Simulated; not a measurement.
# In4PN3 (ordering on zincblende): the band gap by level of theory

All numbers come from an electronic-structure code. These are computed values for a non-magnetic cell that may be hypothetical; none is a measurement.

In4PN3 as one 8-atom ordering (R3m) on the zincblende lattice, relaxed with r2SCAN. The symmetry is R3m (No. 160, trigonal); a = 3.665 Å, c = 36.753 Å in the conventional setting, 17.81 Å³ an atom. N has 4 In at 2.15–2.22 Å; N has 4 In at 2.17–2.21 Å; N has 4 In at 2.18–2.21 Å; P has 4 In at 2.45–2.56 Å; In has 4 N at 2.17–2.22 Å; In has 4 N at 2.18–2.21 Å; In has 3 N at 2.21 Å and 1 P at 2.56 Å; In has 1 N at 2.15 Å and 3 P at 2.45 Å.

```cif
data_structure
_symmetry_space_group_name_H-M 'P 1'
_symmetry_Int_Tables_number 1
_cell_length_a 12.4322
_cell_length_b 12.4322
_cell_length_c 12.4322
_cell_angle_alpha 16.952
_cell_angle_beta 16.952
_cell_angle_gamma 16.952
_cell_volume 142.50
loop_
_atom_site_label
_atom_site_type_symbol
_atom_site_fract_x
_atom_site_fract_y
_atom_site_fract_z
_atom_site_occupancy
N1 N 0.00648 0.00648 0.00648 1
N2 N 0.75017 0.75017 0.75017 1
N3 N 0.49378 0.49378 0.49378 1
P1 P 0.24781 0.24781 0.24781 1
In1 In 0.69125 0.69125 0.69125 1
In2 In 0.43450 0.43450 0.43450 1
In3 In 0.17805 0.17805 0.17805 1
In4 In 0.94797 0.94797 0.94797 1
```

Relaxed lattice by functional, symmetry kept:
```csv
functional,k mesh,a (Å),c (Å),volume (Å³/atom)
PBE,8×8×8,3.699,37.165,18.35
r2SCAN,8×8×8,3.665,36.753,17.81
```

Band edges at fixed r2SCAN geometry:

| level | k mesh | gap (eV) | kind | edges | least direct gap (eV) | rough cost |
| --- | --- | --- | --- | --- | --- | --- |
| PBE | 8×8×8 | none (overlap 0.39) | – | – | – | 2.2 core-minutes |
| PBE+SOC | 8×8×8 | none (overlap 0.35) | – | – | – | 10 core-minutes |
| r2SCAN | 8×8×8 | none (overlap 0.33) | – | – | – | 2.6 core-minutes |

All runs use a smearing of 0.02 eV.
Wave cutoffs: 420 eV, 500 eV (r2SCAN).
Points off the special ones are mesh points or PBE's searched band edges, reused at the other levels.
Costs come from shared machines and give only the order; PBE's includes the band path. The runs had 4 threads of Intel(R) Xeon(R) Processor @ 2.50GHz (Skylake/Cascade Lake), on a shared host.

With r2SCAN the bands overlap by 0.33 eV (counted from 1, band 36 peaks at Γ and band 37 bottoms out at L–Γ (0.70 of the way from L)): no gap. With PBE+SOC the bands overlap by 0.35 eV (counted from 1, band 72 peaks at Γ and band 73 bottoms out at L–Γ (0.70 of the way from L)): no gap.

No level opens a gap, but no hybrid is among them, and semilocal functionals can close a real gap.

Only the levels marked +SOC include spin-orbit coupling.

Overlapping bands make a metal at that level, for which these meshes are coarse; small forces, stresses and energy differences are uncertain. A small overlap in a semilocal functional can be an artefact that a hybrid or GW lifts.
